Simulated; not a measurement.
NaI (honeycomb monolayer): the band gap by level of theory

All numbers come from an electronic-structure code. These are computed values for a non-magnetic cell that may be hypothetical; none is a measurement.

Structure: NaI (honeycomb monolayer), at its r2SCAN minimum. The sheet's in-plane cell has a = 5.196 Å, b = 5.196 Å (γ = 120.0°), and its outermost atoms lie 0.01 Å apart along the normal. Na is surrounded by 3 I at 3.00 Å; I is surrounded by 3 Na at 3.00 Å.

```yaml
crystal:
  lattice:
    - [5.19559, 0.00000, 0.00000]
    - [-2.59779, 4.49951, 0.00000]
    - [0.00000, 0.00000, 24.60000]
  atoms:
    - { symbol: Na, position: [0.33333, 0.66667, 0.33316] }
    - { symbol: I, position: [0.66667, 0.33333, 0.33351] }
```
Periodic in the plane only; c spans the vacuum.

On this one geometry the levels give:
```json
{"level": "LDA", "k mesh": "6×6×1", "gap (eV)": "3.92", "kind": "indirect", "edges": "K → Γ", "least direct gap (eV)": "4.12"}
{"level": "PBE", "k mesh": "6×6×1", "gap (eV)": "4.08", "kind": "indirect", "edges": "K → Γ", "least direct gap (eV)": "4.28"}
{"level": "PBE+SOC", "k mesh": "6×6×1", "gap (eV)": "3.93", "kind": "indirect", "edges": "M → Γ", "least direct gap (eV)": "3.97"}
{"level": "r2SCAN", "k mesh": "6×6×1", "gap (eV)": "4.86", "kind": "indirect", "edges": "K → Γ", "least direct gap (eV)": "5.05"}
{"level": "r2SCANh", "k mesh": "6×6×1", "gap (eV)": "5.41", "kind": "indirect", "edges": "K → Γ", "least direct gap (eV)": "5.59"}
{"level": "HSE06", "k mesh": "6×6×1", "gap (eV)": "5.08", "kind": "indirect", "edges": "K → Γ", "least direct gap (eV)": "5.26"}
{"level": "HSE06+SOC", "k mesh": "6×6×1", "gap (eV)": "4.91", "kind": "indirect", "edges": "M → Γ", "least direct gap (eV)": "4.93"}
{"level": "PBE0", "k mesh": "6×6×1", "gap (eV)": "5.79", "kind": "indirect", "edges": "K → Γ", "least direct gap (eV)": "5.96"}
```
PBE: smearing of 0.02 eV; the others have fixed occupations.
Wave cutoffs: 420 eV, 500 eV (r2SCAN, r2SCANh). Set aside, since their points miss a band edge that the other levels read or their mesh is too coarse: LC-ωPBE.

With HSE06 the valence top lies at K and the conduction bottom at Γ, 5.08 eV higher; the smallest vertical gap, at Γ, is 5.26 eV. Spin-orbit coupling changes the PBE gap by -0.15 eV, to 3.93 eV. Spin-orbit coupling changes the HSE06 gap by -0.17 eV, to 4.91 eV.

r2SCAN covers 78 % of the step from PBE to HSE06. Spin-orbit coupling moves the least or the direct gap by up to 0.32 eV, so it has to be included where a tenth of an eV counts. Direct and least gap lie within 0.04 eV at some levels, so the kind of gap isn't settled.

Only the levels marked +SOC include spin-orbit coupling.

Cost: 10 timed runs behind this (inputs of 2 atoms) took 3.8 to 40 s of wall time each (median 9.1 s), on 2 threads of AMD EPYC 7R13 (Zen 3), plus one NVIDIA H100 GPU for 7 of the runs. Of these: LDA single point, 3.8 s on 2 threads; r2SCAN relaxation, 4.3 s on one NVIDIA H100 GPU, with 2 threads; PBE relaxation, 7.6 s on one NVIDIA H100 GPU, with 2 threads; r2SCAN single point, 11 s on 2 threads; PBE0 single point, 28 s on one NVIDIA H100 GPU, with 2 threads; r2SCANh single point, 40 s on one NVIDIA H100 GPU, with 2 threads. Each time covers all that its run computed. The hosts were shared, and the program was a development build.
